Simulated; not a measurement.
All numbers below come from DFT PBE, scalar-relativistic, plane waves, PAW. All cells share a 420 eV cutoff and Γ-centred k meshes spaced at most about 0.3 Å⁻¹ (about 0.25 or finer for metals, 2π included). Collinear spin in cells that started with moments and kept them past the coarse steps, no spin elsewhere.

Temperature and zero-point effects are left out. All come from trial cells, and lower structures may exist.

Problem. These unrelaxed guesses for TiSbSe₃ are each relaxed within their symmetry. Order them by the energy at which they end, lowest first.
A.

```
Ti Sb Se
1.0
     4.95854    0.00000    0.00000
     0.00000    4.95854    0.00000
     0.00000    0.00000    4.95854
Ti Sb Se
1 1 3
Direct
  0.00000 0.00000 0.00000
  0.50000 0.50000 0.50000
  0.00000 0.50000 0.00000
  0.00000 0.00000 0.50000
  0.50000 0.00000 0.00000
```

B.

```
Ti Sb Se
1.0
     5.25837    0.00000    0.00000
    -2.62919    4.55388    0.00000
     0.00000    0.00000    5.28312
Ti Sb Se
1 1 3
Direct
  0.00000 0.00000 0.00000
  0.00000 0.00000 0.50000
  0.50000 0.00000 0.50000
  0.00000 0.50000 0.50000
  0.50000 0.50000 0.50000
```

C.

```
Ti Sb Se
1.0
     4.57368    0.00000    0.00000
     0.00000    4.57368    0.00000
     0.00000    0.00000    5.79712
Ti Sb Se
1 1 3
Direct
  0.00000 0.00000 0.00000
  0.50000 0.50000 0.68000
  0.50000 0.50000 0.12010
  0.00000 0.50000 0.52090
  0.50000 0.00000 0.52090
```

Solution. A (ends in Pm-3m, cubic perovskite type, 0 meV/atom), C (ends in P4mm, 52 meV/atom), B (ends in P6/mmm, 0.91 eV/atom).

Weakly bound directions are ill-defined at this level, which has no dispersion term (P4mm), and this can change margins and order among such cells. These runs have no spin–orbit coupling, which can matter for Sb. Another magnetic order may lie lower. Cells relaxed within their symmetry can be saddle points. Some types were kept out of the candidates beforehand, so the set may lack a known form.

Time and hardware: 3 of the runs behind this (PBE cell relaxation; inputs of 5 atoms) took 2.1 to 18 min of wall time each, on one thread of Intel Xeon at 2.5 GHz (Skylake/Cascade Lake). Launch command: `dft run input.yaml --threads 1 --pin off --max-ram 2560MiB --backend cpu --events-out ev --progress --plain --runs-dir out`. The hosts were shared with other jobs. The program was a development build.
